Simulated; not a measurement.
**Formation energy of PbCl2 in the MoSi2-type structure**

Computed with an electronic-structure code (plane waves, PAW, 420 eV cutoff): PBE, scalar-relativistic, no spin polarisation, 14×14×14 k-mesh, Gaussian smearing of 0.05 eV; PAW files: the program's generated set soft_2.

This is a trial structure; measured cells of the compound in the Crystallography Open Database are in space group Pnma.

It takes space group I4/mmm (No. 139, tetragonal). The conventional cell has a = 3.690 Å, b = 3.690 Å, c = 13.599 Å, α = 90.00°, β = 90.00°, γ = 90.00°. Pb (site symmetry 4/mmm) has 8 Cl at 3.08 Å as nearest neighbours. Cl (site symmetry 4mm) is surrounded by 4 Pb at 3.08 Å and 1 Cl at 3.27 Å. (Neighbours are counted to 15 % beyond the shortest distance.)

The elements were computed in their standard states (gases as isolated molecules) with the same datasets, cutoff and functional. Total energies depend on the potentials used, so only differences within one code and one set of settings carry meaning.

Energy of the relaxed cell (3 atoms, smearing extrapolated to zero): -14068.421 eV. Elements, in eV/atom: Pb -11906.418, Cl -1079.444.

Question: What is the formation energy?

Answer: [-14068.421 − (1 × -11906.418 + 2 × -1079.444)] / 3 = -1.04 eV/atom, or -100 kJ per mole of atoms.

The value is for 0 K, without zero-point energy and without any correction for the binding of gas molecules. Uncorrected semilocal values for oxides, chalcogenides and halides often miss by tenths of an eV an atom. A negative value shows stability against the elements alone, not against other compounds or structures.

Bader charges against formal ones: Pb +1.25 (+2), Cl −0.62 (−1). The cations give up 62 % of the formal charge; Bader charges stay under formal ones because the anions' density reaches into the cations' basins, the more so the higher the formal charge and the softer the anion.

These numbers lack spin–orbit coupling. The structure is layered, and this functional has no dispersion term, so the layers' spacing is poorly fixed, often too long, and so is what hangs on it.

Time and hardware: the PBE single point behind this (3 atoms in its input) took 48 s of wall time on 2 threads of Arm Neoverse V2, with a peak memory of 1.1 GiB. The command was `dft run input.yaml --threads 2 --pin off --max-ram 2662MiB --backend cpu --events-out ev --progress --plain --runs-dir out`. The host was shared with other jobs. The program was a development build.
